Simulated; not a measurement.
SrTe (zincblende), relaxed with r2SCAN in a plane-wave code. The symmetry is F-43m (No. 216, cubic); a = 7.450 Å in the conventional setting, 51.68 Å³ an atom. Sr has 4 Te at 3.23 Å; Te has 4 Sr at 3.23 Å.

The axes x, y and z are those of this cell:
```
Sr Te
1.0
     0.00000    3.72483    3.72483
     3.72483    0.00000    3.72483
     3.72483    3.72483    0.00000
Sr Te
1 1
Direct
  0.00000 0.00000 0.00000
  0.25000 0.25000 0.25000
```

Unstrained: PBE gives an indirect gap of 2.766 eV, from X to Γ; the least direct gap is 2.909 eV at Γ. The r2SCAN gap is indirect, 3.226 eV (U to Γ), below the direct gap of 3.355 eV at Γ. HSE06 gives an indirect gap of 3.558 eV, from U to Γ; the least direct gap is 3.678 eV at Γ. Meshes: PBE 6×6×6, r2SCAN 6×6×6, HSE06 4×4×4. Strains are changes of length per length. After each strain the atoms were relaxed again with r2SCAN within the symmetry that the strain leaves, so tilts or polar shifts that break it weren't tested; points keep the names that they have in the unstrained zone. Under uniaxial strain the other axes carry as much stress as the strained one: the cell is very soft in shear and may be mechanically unstable. (Calculated; spin-unpolarised; the phase may be known or hypothetical.)

Problem. Estimate what uniaxial -5.5 % along z, other directions held does to the gap.

Solution. PBE: the gap goes from 2.766 to 2.827 eV (+0.061 eV). r2SCAN: the gap goes from 3.226 to 3.298 eV (+0.072 eV); the edges move from U → Γ to X → Γ. HSE06: the gap goes from 3.558 to 3.634 eV (+0.076 eV); the edges move from U → Γ to X → Γ. The r2SCAN energy rises by 11.7 meV an atom.

Problem. One strain changed the r2SCAN stress by xx -1.04, yy -1.04, zz -1.04 GPa (compression positive) and the gap by -0.112 eV (PBE), -0.124 eV (r2SCAN), -0.128 eV (HSE06). Which kind of strain was it, and roughly how large?

Solution. Isotropic +1.7 % on every length. The pattern of the stress gives the kind; the size needs the stiffness, so it is an estimate.

Problem. Estimate what epitaxial -5.96 % in the plane normal to [111], free normal strain +6.54 % does to the gap.

Solution. PBE: the gap goes from 2.766 to 2.585 eV (-0.181 eV); the edges move from X → Γ to L → Γ. r2SCAN: the gap goes from 3.226 to 3.026 eV (-0.200 eV); the edges move from U → Γ to L → Γ. HSE06: the gap goes from 3.558 to 3.342 eV (-0.216 eV); the edges move from U → Γ to L → Γ. The r2SCAN energy rises by 29.9 meV an atom.

No spin-orbit coupling is included; it can move band edges with weight on the heavy atoms by tenths of an eV.

The meshes of the hybrids are coarse, so their gaps aren't converged to the digits shown.

Time and hardware: 15 timed runs behind this (inputs of 2 atoms) took 1.1 to 84 s of wall time each (median 8.6 s), on 2 to 4 threads of Arm Neoverse N1 (where recorded). Of these: PBE single point (3 runs), 1.1 to 1.7 s each on 4 threads; r2SCAN single point (4 runs), 2.3 to 8.7 s each on 2 to 4 threads; PBE band structure, 7.9 s on 2 threads; PBE relaxation, 8.6 s on 2 threads; r2SCAN relaxation, 20 s on 2 threads; HSE06 single point (4 runs), 19 to 84 s each on 2 to 4 threads. Launch command of the longest: `dft run input.yaml --threads 2 --pin off --max-ram 2211MiB --backend cpu --events-out ev --progress --plain --runs-dir out`. Each time covers all that its run computed. Some hosts were shared, so the times are rough. The program was a development build.
